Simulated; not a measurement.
Level of theory: DFT PBE, scalar-relativistic, plane waves, PAW. Settings: cutoff 420 eV, Γ-centred meshes spaced at most about 0.3 Å⁻¹, and about 0.25 Å⁻¹ or finer for metals (2π included), Gaussian smearing. No spin polarisation.

All energies are static (0 K, no zero-point motion).

Two forms of Hf3Si2 were relaxed alike.

A.

Space group P6_3/m (No. 176). a = 7.007 Å, b = 7.007 Å, c = 4.519 Å, α = 90.00°, β = 90.00°, γ = 120.00°
| atom | site | symmetry | x | y | z |
| --- | --- | --- | --- | --- | --- |
| Hf | 6h | m.. | 0.3921 | 0.0895 | 0.2500 |
| Si | 2b | -3.. | 0.0000 | 0.0000 | 0.0000 |
| Si | 2c | -6.. | 0.3333 | 0.6667 | 0.2500 |

B.

Space group P-3m1 (No. 164). a = 4.025 Å, b = 4.025 Å, c = 7.199 Å, α = 90.00°, β = 90.00°, γ = 120.00°
```csv
atom,site,symmetry,x,y,z
Hf,1a,-3m.,0.0000,0.0000,0.0000
Hf,2d,3m.,0.3333,0.6667,0.6402
Si,2d,3m.,0.3333,0.6667,0.1970
```

Problem. Which would you expect to be lower, and how large is the difference?

Solution. A is lower, by 41 meV/atom. A has space group P6_3/m (No. 176), 19.2 Å³/atom and no gap on its mesh; B has space group P-3m1 (No. 164), 20.2 Å³/atom and no gap. Counting Si atoms around Hf (those within 1.25 times the shortest such distance or 1.15 times the sum of covalent radii, 1.27 where that leaves under three; a plus sign parts nearer from farther groups; a slash parts the counts of unlike sites), A has Hf 5 and B has Hf 3+1/6. A holds Si–Si chains (shortest 2.26 Å); in B the shortest Si–Si distance is 3.67 Å. The denser one is the lower, and pressure would at first widen the difference. Both come from invented guesses. The lowest form computed isn't among them: it has space group P4/mbm (No. 127), 18.1 Å³/atom, is reached from a Materials Project cell and lies 0.38 eV/atom below the best shown.

These runs have no spin–orbit coupling, which can matter for Hf. Cells relaxed within their symmetry can be saddle points. Some types were kept out of the candidates beforehand, so the set may lack a known form.
